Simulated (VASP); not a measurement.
# GeSe: single point with r2SCAN

Crystal: GeSe.

```xyz
2
Lattice="0.0610 2.8109 2.8109 2.8109 0.0610 2.8109 2.8719 2.8719 0.0000" Properties=species:S:1:pos:R:3 pbc="T T T"
Ge    0.0000    0.0000    0.0000
Se    2.8719    2.8719    2.8109
```

The cell was built by a generator and needn't be a form met in nature.

The cell isn't the ideal one: shear_xy strain +4.3%.

```json
{"Program": "VASP 6.6.1", "Task": "single point", "Functional": "r2SCAN", "Potentials or basis": "VASP PAW PBE potentials, release 64 (Ge_d, Se)", "Cutoff": "520 eV", "k mesh": "8 × 8 × 8", "Occupations": "fermi-dirac, width 0.02 eV", "Spin": "no spin polarisation", "Dipole correction": "no", "Further INCAR settings": "ALGO = Normal; EDIFF = 1e-06; NBANDS = 17"}
```

```
Pressure               : -0.1 GPa
Band gap on the k mesh : none (metal or under the smearing width)
```

Stress tensor (GPa, compression positive):
```
-0.01 -1.24  0.00
-1.24 -0.01  0.00
 0.00  0.00 -0.15
```

Levels at points of the mesh, in eV from the Fermi level:
```tsv
k point	band 8	band 9	band 10	band 11	band 12	band 13
(0.00, 0.00, 0.00)	-3.01	-2.78	-2.53	3.97	4.05	4.17
(0.50, 0.00, 0.00)	-2.64	-2.52	-0.16	-0.11	0.25	0.43
(0.50, 0.50, 0.00)	-6.89	-4.92	-4.38	2.99	5.59	5.82
(0.00, 0.00, 0.50)	-2.48	-2.33	0.11	0.18	0.54	0.64
(0.50, 0.00, 0.50)	-6.89	-4.66	-4.66	2.97	5.63	5.70
```

It took 120 s on 1 thread of Intel(R) Xeon(R) 6975P-C (Granite Rapids), with other jobs on the host, peak memory 0.22 GiB.

Caveat: the PAW data sets were made with another functional, which shifts forces and pressure a little.
